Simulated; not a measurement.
## CdO: vibrational free energy, entropy and heat capacity

These are results of DFT PBE, scalar-relativistic, plane waves, PAW, not measurements. Settings: 420 eV plane-wave cutoff, Γ-centred 12×12×10 mesh, Fermi-Dirac smearing of 0.15 eV. No spin polarisation. Phonons by linear response, acoustic sum rule imposed.

Relaxed structure:
```xyz
4
Lattice="3.9030 0.0000 0.0000 -1.9515 3.3801 0.0000 0.0000 0.0000 4.8256" Properties=species:S:1:pos:R:3 pbc="T T T"
Cd    0.0000    2.2534    1.2064
Cd    1.9515    1.1267    3.6192
O     1.9515    1.1267    1.2064
O     0.0000    2.2534    3.6192
```

The structure comes from a generated guess, relaxed at this level; another structure or a mixture of phases may lie lower. In a metal, frequencies and elastic constants depend on the k mesh and the smearing, soft modes and shear constants most. The q mesh is coarse, so values between its points are rough. A semilocal functional can close a gap that the real compound has.

Force constants from linear response on a 2×2×2 q mesh, interpolated to a fine mesh.

(1) What is the zero-point energy per atom?

(2) How large are the vibrational entropy and heat capacity at 300 K?

(3) Tabulate them against temperature.

Results:

(1) 41.4 meV.

(2) S = 3.61 k_B and C_V = 2.67 k_B per atom, 89 % of the Dulong–Petit value.

(3)
| T (K) | F_vib (meV/atom) | S (k_B/atom) | C_V (k_B/atom) |
| --- | --- | --- | --- |
| 100 | 37.2 | 1.23 | 1.53 |
| 200 | 20.4 | 2.59 | 2.35 |
| 300 | -6.5 | 3.61 | 2.67 |
| 400 | -41.2 | 4.40 | 2.80 |
| 500 | -82.0 | 5.04 | 2.87 |
| 600 | -127.7 | 5.56 | 2.91 |
| 700 | -177.6 | 6.01 | 2.93 |
| 800 | -231.2 | 6.41 | 2.95 |
| 900 | -287.9 | 6.75 | 2.96 |
| 1000 | -347.5 | 7.07 | 2.97 |

The PBE phonon run behind this took 8.7 min of wall time on one thread of Intel Xeon 6975P-C (Granite Rapids), with a peak memory of 1.5 GiB. Launch command: `dft run input.yaml --threads 1 --pin off --max-ram 2560MiB --backend cpu --events-out ev --progress --plain --runs-dir out`. The host was shared, so the time is rough. The program was a development build.
